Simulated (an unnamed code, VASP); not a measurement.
# Si13C14 (C_Si): VASP beside the unnamed code

Aim: how closely do two programs agree when they are given the same cell, functional and k mesh? The cell is taken from a series of runs on this material, whose earlier steps may have relaxed, scaled, displaced or heated it; both programs get it as it stands.

Method: plane waves, with VASP 6.6.1 beside it; PBEsol, in the unnamed code.

## 1. The starting structure

The cell holds 54 atoms: 26 Si and 28 C. Its edges and angles: a = 9.242 Å, b = 9.242 Å, c = 9.242 Å, α = 60.0°, β = 60.0°, γ = 60.0°. It derives from SiC (SiC (F-43m)). Nearest the centre at fractional (0.333, 0.667, 0.667): C44 at 0.01 Å, C41 at 1.69 Å, C43 at 1.70 Å, C35 at 1.70 Å, C45 at 1.70 Å, Si15 at 3.04 Å, Si23 at 3.04 Å, Si13 at 3.04 Å. The cell carries charge −2.

As a file:

```xyz
54
Lattice="0.0000 6.5349 6.5349 6.5349 0.0000 6.5349 6.5349 6.5349 0.0000" Properties=species:S:1:pos:R:3 pbc="T T T"
Si    6.5389   13.0668    6.5404
Si    2.1814    8.7085    6.5413
Si   10.8734    4.3821    6.5538
Si    2.1868    6.5295    8.7150
Si    4.3592    8.7072    8.7137
Si    6.5402   10.8902    8.7151
Si   10.8682    6.5429    4.3848
Si    6.5421    8.7086   10.8947
Si    8.7028    4.3836    4.3837
Si    0.0022    2.1801    2.1807
Si    8.7298    4.3783    8.6878
Si   10.8735    6.5205    8.6910
Si    8.7342    8.6865    4.3886
Si    4.3605    4.3533    4.3618
Si    6.5640    6.5160    4.3901
Si   10.8713    8.6866    6.5270
Si    6.5704    4.3772    6.5225
Si    6.5387   10.8867    4.3583
Si    2.1838    6.5339    4.3585
Si    4.3670    8.7090    4.3567
Si    8.7208   10.8869    6.5384
Si    4.3605    6.5348    6.5360
Si    6.5651    8.6813    6.5494
Si   10.8959   10.8851    8.7215
Si    6.5689    6.5473    8.6930
Si    8.7073    8.6845    8.6931
C     1.0920    1.0869    1.0959
C     3.2748    3.2632    1.0915
C     5.4542    5.4415    1.0953
C     3.2718    1.0879    3.2697
C     5.4503    3.2634    3.2699
C     7.6267    5.4434    3.2652
C     5.4529    1.0869    5.4470
C     7.6303    3.2587    5.4464
C     9.6969    5.5497    5.5586
C     1.0978    3.2634    3.2725
C     3.2738    5.4405    3.2726
C     5.4543    7.6162    3.2706
C     3.2756    3.2674    5.4480
C     5.4455    5.4398    5.4499
C     7.7389    7.5100    5.5562
C     5.4509    3.2674    7.6227
C     7.7365    5.5521    7.5165
C     8.7147    6.5278    6.5343
C     9.7001    7.5132    7.5197
C     1.0952    5.4433    5.4498
C     3.2737    7.6242    5.4466
C     5.4502    9.8009    5.4523
C     3.2762    5.4400    7.6283
C     5.4500    7.6198    7.6293
C     7.6273    9.8010    7.6283
C     5.4529    5.4458    9.8048
C     7.6283    7.6236    9.8088
C     9.8030    9.7989    9.8088
```

## 2. The unnamed code: single point, PBEsol

The unnamed code runs on its PAW soft_1 files.

A single point takes one fixed geometry, so differences don't come from the geometry; what else differs is listed under the comparison.

Input file input.yaml:

```yaml
crystal:
  checkpoint: "../qm2_M2.relax.run"
  host: checkpoint
total_charge: -2
basis:
  ecutwfc: 420
  xc_grid: 2
hamiltonian:
  xc: pbesol
  pseudopotentials: { kind: paw, paw: { folder: soft_1 }, xc_functional: pbe }
kpoints:
  mp_grid: { grid: [2, 2, 2], shift: [0.5, 0.5, 0.5] }
magnetization:
  spin_polarized: true
  initial_magnetization: 2
  spin_locking: { lock_magnetization: hard }
scf:
  occupations: { method: fermi_dirac, width: 0.01 }
  max_iter: 80
output:
  forces: true
  eigenvalues: true
  charged_corrections:
    epsilon: 7.06
    static_epsilon: 10.43
    defect_position: [0.333333, 0.666667, 0.666667]
checkpoint:
  write: "../qm2_M2.pbesol.run"
  compress: false
  write_wavefunctions: false
  write_every: 100000
```

Command:

```bash
$ dft run input.yaml --threads 4 --pin off --max-ram 7536MiB --backend cpu --events-out ev --progress --plain --runs-dir out
```

Numbers of over 12 decimals in the logs are rounded to 6 here.

The program printed:

```text
Warning: at least one further symmetry operation maps every atom of the structure, as the run holds it, onto an atom to within 3.57e-5 (fractional), and is not used: no operation is sought that the atoms, as the run holds them, miss by more than 2.00e-5, twice crystal.symmetry.tolerance (1.0e-5). The run uses 1 unitary operations. The run imposes no operation that its atoms and lattice do not hold. Figures that only  [...]
crystal.checkpoint: the structure is that of <dir>, a `relax` run, at its step 8: its result, under r2scan at a charge of -2 e; 54 atoms read, 0 with a starting moment; this deck's functional is pbesol; no density is read with it (checkpoint.read); crystal.structure_sha256 for this input is
Engine: dft, x86_64-unknown-linux-gnu
Pseudopotentials: kind: paw
Pseudopotential: Si, paw, valence charge 4, recommended cutoff 420 eV (normal), soft_1/Si.paw
Pseudopotential: C, paw, valence charge 4, recommended cutoff 420 eV (normal), soft_1/C.paw
Functional definition: PBEsol
  exchange = pbesol_x
  correlation = pbesol_c
Crystal: 54 atoms, lattice volume = 558.142 Å³
Basis set: ecut = 420 eV, 10969 PW (Γ), exchange–correlation on 128×128×128 points (8 copies of the dense FFT grid, shifted against one another)
Bands: 164, of which v1, the nominal top of the filled ones, is band 109 counted from 1 (108 counted from 0)
Symmetry: 1 space group operations
Space group: P1 (ITA 1), of the structure as read, at distance tolerance 8.2e-5 Å
Magnetic group: BNS 1.1 (UNI 1), of the structure as read, at distance tolerance 8.2e-5 Å
k-points: 4 of 8 (time reversal used)
Non-local potential: Si, projectors of the file, l = 0: 2, l = 1: 2, l = 2: 1
Non-local potential: C, projectors of the file, l = 0: 2, l = 1: 2, l = 2: 1
PAW form: soft (Blöchl's): semilocal exchange-correlation on the pseudo side does not see the compensation charge
PAW frozen core: Si, regenerated for the run's functional, and the local potential with it (the file was generated under x = pbe(κ = 0.804, μ = 0.219515), c = pbe(β = 0.066725))
PAW frozen core: C, regenerated for the run's functional, and the local potential with it (the file was generated under x = pbe(κ = 0.804, μ = 0.219515), c = pbe(β = 0.066725))
PAW one-centre angular grid: Si, 110 points (default); XC on 64 Gauss nodes
PAW one-centre angular grid: C, 110 points (default); XC on 64 Gauss nodes
Initial density: superposition of atomic densities (chi_scale 0.1, normalization cell)
Starting moments: Σ|m| = 2 μB on 54 of 54 sites
Initial wavefunctions: pseudopotential atomic-orbital guess
Functional: x = pbesol(κ = 0.804, μ = 0.123457), c = pbesol(β = 0.046)
SCF iter   1: F=—  HF=-23093.818706 eV  |F-HF|=—  |Δ(HF+E_count)|=         —  Δρ=6.92e-2 (↑6.68e-2 ↓6.92e-2)  dr2=1.26e2  dr2_m=1.44e-2  M=2.000 μB ∫|m|=2.000 μB  β_m=0.30  ethr=3.10e-3  ⟨swp⟩=6.0  Hψ=6048  notcnv=0  defer=251
preconditioner: auto → Resta (q_TF=auto, 2.333 Å⁻¹)  ε∞=4.3  [insulator: Δε(μ)=0.062 eV  Ē_g=12.699 eV  σ=0.010 eV  W_gap=0.66  n_scr=112 (ndim 8)  ℏωp=23.2 eV  f_vac=0.000  D(μ)=16.80/eV (n_scr^D=112)  ε∞_Penn≈4.3]
spin=Collinear: Resta preconditioning applied to the charge; magnetization (m = ρ↑ − ρ↓) channel mixes plain (no charge-response kernel on spin).
SCF iter   2: F=—  HF=-23065.760563 eV  |F-HF|=—  |Δ(HF+E_count)|=    2.81e1  Δρ=3.92e-2 (↑3.74e-2 ↓3.92e-2)  dr2=3.85e1  dr2_m=8.22e-3  M=2.000 μB ∫|m|=2.000 μB  β_m=0.48  ethr=3.10e-3  ⟨swp⟩=3.0  Hψ=2454  notcnv=0  defer=392
SCF iter   3: F=—  HF=-23054.031704 eV  |F-HF|=—  |Δ(HF+E_count)|=    1.17e1  Δρ=1.05e-2 (↑1.02e-2 ↓1.05e-2)  dr2=1.44e0  dr2_m=1.61e-3  M=2.000 μB ∫|m|=2.001 μB  β_m=0.71  ethr=3.10e-3  ⟨swp⟩=3.0  Hψ=2168  notcnv=0  defer=392
SCF iter   4: F=—  HF=-23053.702533 eV  |F-HF|=—  |Δ(HF+E_count)|=   3.29e-1  Δρ=1.40e-3 (↑1.40e-3 ↓1.37e-3)  dr2=3.72e-2  dr2_m=1.05e-4  M=2.000 μB ∫|m|=2.005 μB  β_m=0.71  ethr=6.60e-4  ⟨swp⟩=2.0  Hψ=1558  notcnv=0  defer=392
SCF iter   5: F=—  HF=-23053.704820 eV  |F-HF|=—  |Δ(HF+E_count)|=   2.29e-3  Δρ=4.72e-4 (↑4.56e-4 ↓4.72e-4)  dr2=3.43e-3  dr2_m=1.64e-5  M=2.000 μB ∫|m|=2.007 μB  β_m=0.77  ethr=1.71e-5  ⟨swp⟩=3.0  Hψ=1850  notcnv=0  defer=392
[...]
atom  18  C     -0.19330334     0.24604916     0.20736701
  atom  19  Si     0.02727987    -0.04874399     0.06636346
  atom  20  C      0.04050864     0.01739448    -0.03122762
  atom  21  Si    -0.09346668     0.03302401     0.07922193
  atom  22  C      0.02032534     0.02769862     0.02276225
  atom  23  Si    -0.05167254     0.04108597     0.01965158
  atom  24  C     -0.00949246     0.00245169     0.01354214
  atom  25  Si    -0.18444764    -0.02192360    -0.04229116
  atom  26  C      0.00762141     0.02439951     0.02831465
  atom  27  Si    -0.00366559    -0.03388575    -0.10267908
  atom  28  C      0.04467676     0.00385540    -0.01264670
  atom  29  Si     0.00981390     0.13705992    -0.11468953
  atom  30  C      0.20772065    -0.19297737     0.24690045
  atom  31  Si     0.01972003    -0.05169043     0.04077227
  atom  32  C      0.01340926    -0.00976434     0.00244271
  atom  33  Si    -0.11427672     0.00959592     0.13717104
  atom  34  C      0.24498226     0.20846847    -0.19271730
  atom  35  C      0.02746286     0.02477588     0.02370331
  atom  36  C     -0.20519480    -0.20372098    -0.20393328
  atom  37  Si     0.01895438     0.01957600     0.01922229
  atom  38  C      0.01040053     0.01049531     0.01075751
  atom  39  Si    -0.00409036    -0.06667102    -0.03469747
  atom  40  C     -0.01165952    -0.02496254     0.05794810
  atom  41  Si    -0.04885240     0.06654255     0.02719458
[...]
atom  47  Si     0.03236638     0.07980925    -0.09333571
  atom  48  C      0.02753695     0.02309128     0.02011560
  atom  49  Si     0.06615508     0.02744394    -0.04856882
  atom  50  C     -0.03147855     0.04058948     0.01778260
  atom  51  Si    -0.04242182    -0.18539608    -0.02121427
  atom  52  C      0.02814994     0.00769420     0.02432559
  atom  53  Si     0.04151884     0.01937177    -0.05130739
  atom  54  C      0.00254489     0.01381613    -0.00940776
  max |Σ_I F_I| component: 5.35e-7 eV/Å
--- Charged-cell corrections in eV (Makov–Payne, q = -2.000 e, ε = 7.060 of the electrons, 10.430 with the ions) ---
  F (periodic)     = -23053.705924  (uncorrected; the corrections below are reported, never added to it)
  E_corr1          = +1.430985  (monopole, q²α_M/2εL)
  F Makov-Payne    = n/a  (the rows are of the electrons' constant alone; dft place-levels tells what screens the charge)
  no potential alignment in this run, which stands beside a crystal: run the host's input off dft write-host-input, and read the two finished runs by dft place-levels (neither reads a slab, a wire or a sheet, whose cell leaves a vacuum)
--- Band table (eV; the first three rows and the last of 8) ---
  k-point 0 ↑: bands = [... 105 lower, 8.6757, 9.1962, 9.1964, 11.4739, 11.5201, 11.5591, 11.8354, 12.2638, ... 51 higher]
  k-point 1 ↑: bands = [... 105 lower, 8.6258, 8.8490, 9.0682, 10.9195, 12.0533, 12.1613, 12.5276, 12.6905, ... 51 higher]
  k-point 2 ↑: bands = [... 105 lower, 8.6258, 8.8490, 9.0682, 10.9195, 12.0533, 12.1614, 12.5276, 12.6905, ... 51 higher]
  k-point 3 ↓: bands = [... 105 lower, 8.6489, 8.8736, 9.0855, 11.0898, 12.1984, 12.3035, 12.6663, 12.8324, ... 51 higher]
```

Wall time 57 s (4 threads of Intel Xeon Platinum 8259CL at 2.50GHz (Skylake/Cascade Lake), shared host); peak memory 2.2 GiB.

## 3. VASP: single point, PBEsol

The same cell, functional, mesh and smearing now go to VASP, with its own data sets.

Lines of VASP's logs that name or quote its potential files are left out.

Input file INCAR:

```
SYSTEM = Si13C14
PREC = Accurate
ENCUT = 520
EDIFF = 1E-06
NELM = 200
ISMEAR = -1
SIGMA = 0.01
LREAL = Auto
ALGO = Normal
GGA = PS
NELECT = 218
NBANDS = 152
ISPIN = 2
MAGMOM = 0.01 0.01 0.01 0.01 0.01 0.01 0.01 0.01 0.01 0.01 0.01 0.01 0.01 0.01 0.01 0.01 0.01 0.01 0.01 0.01 0.01 0.01 0.01 0.01 0.01 0.01 0 0 0 0 0.01 0 0 0 0.01 0 0 0 0 0 0.01 0 0.01 0.04 0.01 0.01 0 0 0 0 0 0 0 0
LORBIT = 11
LWAVE = .FALSE.
LCHARG = .FALSE.
ISIF = 2
ISYM = 0
NUPDOWN = 2
LASPH = .TRUE.
GGA_COMPAT = .FALSE.
KPAR = 4
```

Input file POSCAR:

```
Si13C14
1.0
    0.0000000000      6.5348887282      6.5348887282
    6.5348887282      0.0000000000      6.5348887282
    6.5348887282      6.5348887282      0.0000000000
Si C
26 28
Direct
    0.9998886160      0.0009601556      0.9996513000
    0.9998933539      0.0010907052      0.3327232022
    0.0047841454      0.9981141376      0.6657851631
    0.9990760374      0.3345358480      0.0000953759
    0.9993883121      0.3340308062      0.3330354769
    0.9996380956      0.3339826067      0.6668264412
    0.0045522181      0.6664267410      0.9966740249
    0.9993401126      0.6678217705      0.3332852604
    0.0049297866      0.6658832577      0.6658675934
    0.3334871420      0.0002079487      0.0001260070
    0.3317842469      0.9976693542      0.3381993829
    0.3319101245      0.9980234766      0.6658860934
    0.3321379983      0.3394266395      0.9971188083
    0.3331792764      0.3342805897      0.3329872774
    0.3322204286      0.3395722807      0.6648879284
    0.3322389286      0.6665526186      0.9970281473
    0.3312407636      0.6668629227      0.3385769514
    0.6661463523      0.0007888464      0.9997935171
    0.6663176615      0.0006466293      0.3335357808
    0.6655654546      0.0011213363      0.6671343068
    0.6660041352      0.3345311101      0.9999648263
    0.6664482111      0.3337185315      0.3335405187
    0.6630268601      0.3391947122      0.6654314117
    0.6664788422      0.6681296361      0.9992126194
    0.6634716435      0.6667804924      0.3384313102
    0.6633809825      0.6668814227      0.6655572893
    0.0834523281      0.0842404848      0.0828640661
    0.0826227065      0.0843962413      0.4167232516
    0.0828232062      0.0847791029      0.7498543381
    0.0830760868      0.4172652006      0.0834009120
    0.0828684563      0.4175109504      0.4165156211
    0.0827785202      0.4168770567      0.7501973328
    0.0827096221      0.7508145642      0.0836167982
    0.0822345626      0.7511926621      0.4164256850
    0.1079879546      0.7426117474      0.7412503753
    0.4160818578      0.0846956286      0.0832932567
    0.4161720701      0.0846121275      0.4163567869
    0.4156502136      0.0848261251      0.7498167973
    0.4162071733      0.4174657003      0.0837837736
    0.4165501680      0.4174210143      0.4158817274
    0.4076032105      0.4426304487      0.7416164181
    0.4161696325      0.7502927077      0.0838307958
    0.4079692533      0.7422457046      0.4416351194
    0.3326353168      0.6672778109      0.6662824816
    0.4080313039      0.7426737980      0.7416784687
    0.7496537441      0.0842962382      0.0833009089
    0.7495979907      0.0838593954      0.4170994929
    0.7500531345      0.0842885860      0.7497290226
    0.7492169013      0.4180948222      0.0832451555
    0.7497537472      0.4177185809      0.4162698713
    0.7499696334      0.4173521162      0.7498192349
    0.7496460919      0.7507243519      0.0837002993
    0.7501366088      0.7508496674      0.4164703710
    0.7501836310      0.7508121266      0.7492973784
```

Input file KPOINTS:

```
Points of the shifted mesh
8
Reciprocal
 0.2500000000  0.2500000000  0.2500000000 1
 0.2500000000  0.2500000000  0.7500000000 1
 0.2500000000  0.7500000000  0.2500000000 1
 0.2500000000  0.7500000000  0.7500000000 1
 0.7500000000  0.2500000000  0.2500000000 1
 0.7500000000  0.2500000000  0.7500000000 1
 0.7500000000  0.7500000000  0.2500000000 1
 0.7500000000  0.7500000000  0.7500000000 1
```

Potentials, in the order of the species: Si and C (PBE family, release 64).

Command:

```bash
$ mpirun -np 8 vasp_std
```

The program printed:

```text
[banner, memory and clock lines left out]
running    8 mpi-ranks, on    1 nodes
[...]
|                                                                             |
|           W    W    AA    RRRRR   N    N  II  N    N   GGGG   !!!           |
|           W    W   A  A   R    R  NN   N  II  NN   N  G    G  !!!           |
|           W    W  A    A  R    R  N N  N  II  N N  N  G       !!!           |
|           W WW W  AAAAAA  RRRRR   N  N N  II  N  N N  G  GGG   !            |
|           WW  WW  A    A  R   R   N   NN  II  N   NN  G    G                |
|           W    W  A    A  R    R  N    N  II  N    N   GGGG   !!!           |
|                                                                             |
|     For optimal performance we recommend to set                             |
|       NCORE = 2 up to number-of-cores-per-socket                            |
|     NCORE specifies how many cores store one orbital (NPAR=cpu/NCORE).      |
|     This setting can greatly improve the performance of VASP for DFT.       |
[...]
DAV:   5    -0.455788723458E+03   -0.37666E-01   -0.37622E-01  6064   0.137E+00BRMIX: very serious problems
 the old and the new charge density differ
 old charge density:   216.00000 new  218.00000
BRMIX: very serious problems
 the old and the new charge density differ
 old charge density:   216.00000 new  218.00000
BRMIX: very serious problems
 the old and the new charge density differ
 old charge density:   216.00000 new  218.00000
BRMIX: very serious problems
 the old and the new charge density differ
 old charge density:   216.00000 new  218.00000
    0.441E+01
DAV:   6    -0.411606848587E+03    0.44182E+02   -0.13706E+02  5720   0.212E+01    0.201E+01
DAV:   7    -0.410216499019E+03    0.13903E+01   -0.13450E+01  6264   0.706E+00    0.858E+00
DAV:   8    -0.409850153511E+03    0.36635E+00   -0.96639E-01  5680   0.204E+00    0.255E+00
DAV:   9    -0.409806772939E+03    0.43381E-01   -0.13529E-01  5776   0.869E-01    0.599E-01
[...]
DAV:  13    -0.409808216566E+03   -0.23286E-04   -0.16375E-04  5520   0.308E-02    0.222E-02
DAV:  14    -0.409808218135E+03   -0.15686E-05   -0.88361E-06  5792   0.848E-03    0.724E-03
DAV:  15    -0.409808218801E+03   -0.66566E-06   -0.37379E-06  4568   0.496E-03
   1 F= -.40980822E+03 E0= -.40980583E+03  d E =-.477477E-02  mag=     2.0001
```

Parts of OUTCAR (step 3):

```text
  FREE ENERGIE OF THE ION-ELECTRON SYSTEM (eV)
  ---------------------------------------------------
  free  energy   TOTEN  =      -409.8082188006 eV

  energy  without entropy=     -409.8034440310  energy(sigma->0) =     -409.80583142

 magnetization (x)
# of ion       s       p       d       tot
------------------------------------------
    1        0.001   0.008   0.000   0.010
    2        0.001   0.008   0.000   0.009
    3        0.001   0.010   0.000   0.011
    4        0.001   0.008   0.000   0.009
    5        0.002   0.008   0.000   0.010
    6        0.001   0.008   0.000   0.010
    7        0.001   0.010   0.000   0.011
    8        0.001   0.008   0.000   0.010
    9        0.001   0.008   0.000   0.010
   10        0.001   0.007   0.000   0.008
   11        0.001   0.010   0.000   0.011
   12        0.001   0.009   0.000   0.011
   13        0.001   0.010   0.000   0.011
[...]
--------------------------------------------------
tot          0.187   0.188   0.000   0.375
```

The run ends at a pressure of 3.14 GPa, with forces up to 0.38 eV/Å.

## 4. Comparison

Known differences besides the potentials themselves: VASP starts from the moments at which the unnamed code ended; the cutoff is 420 eV in the unnamed code and 520 eV in VASP (PREC = Accurate, projectors in real space); the unnamed code makes its cores anew for this functional, VASP keeps those of its PBE data sets. Total energies have different zeros and are not compared.

Compared:

| quantity | unnamed code | VASP | difference |
| --- | --- | --- | --- |
| total moment, fixed by the input (μB) | 2.00 | 2.00 | 0.00 |

Forces on 8 of the 54 atoms, those with the largest forces and the largest differences (eV/Å; atoms numbered as in POSCAR):

| atom | unnamed code x, y, z | VASP x, y, z |
| --- | --- | --- |
| Si3 | -0.022, -0.042, -0.185 | -0.021, -0.045, -0.188 |
| Si13 | -0.184, -0.022, -0.042 | -0.187, -0.020, -0.044 |
| Si25 | -0.042, -0.185, -0.021 | -0.045, -0.187, -0.022 |
| C35 | -0.193, 0.246, 0.207 | -0.188, 0.246, 0.210 |
| C41 | 0.208, -0.193, 0.247 | 0.213, -0.194, 0.250 |
| C43 | 0.245, 0.208, -0.193 | 0.253, 0.209, -0.195 |
| C45 | -0.205, -0.204, -0.204 | -0.203, -0.209, -0.207 |
| C54 | 0.003, 0.014, -0.009 | 0.002, 0.011, -0.004 |

The forces differ by 2.0 meV/Å r.m.s., which is 2.6 % of the r.m.s. force of 0.078 eV/Å (both taken over all components). The cell carries a charge of -2 e against a uniform background, so its pressure also hangs on how the neutralising background is counted, and in a defect's cell a gap may be the spacing between its levels.

## 5. Summary of results

| Property | Result |
| --- | --- |
| r.m.s. force difference (single point, PBEsol) | 2.0 meV/Å |

What this shows: The r.m.s. force difference is 2.0 meV/Å (single point, PBEsol), within the 12 meV/Å picked in this series as the mark of a large difference. The single point, PBEsol pair compares unlike magnetic states, so its differences don't measure the programs. VASP runs on this material, other cells and data sets included, that failed, so that no pair exists: single point, r2SCAN (timeout). How closely two codes agree says nothing of how well the functional describes the real material.

[Lines on the potential files, build, host, timing and source positions are cut from VASP's logs without a mark.]

[Logs are printed without paths, hosts, clocks, repeated set-up lines and the standing remarks that a program may print on its own settings, such as how far it seeks lower states.]

[Hosts, paths, dates, database ids (printed as entryN), source tags and the programs' standing remarks are cut or masked in the printed files.]

[VASP runs that did not converge can be left out without a line of their own.]
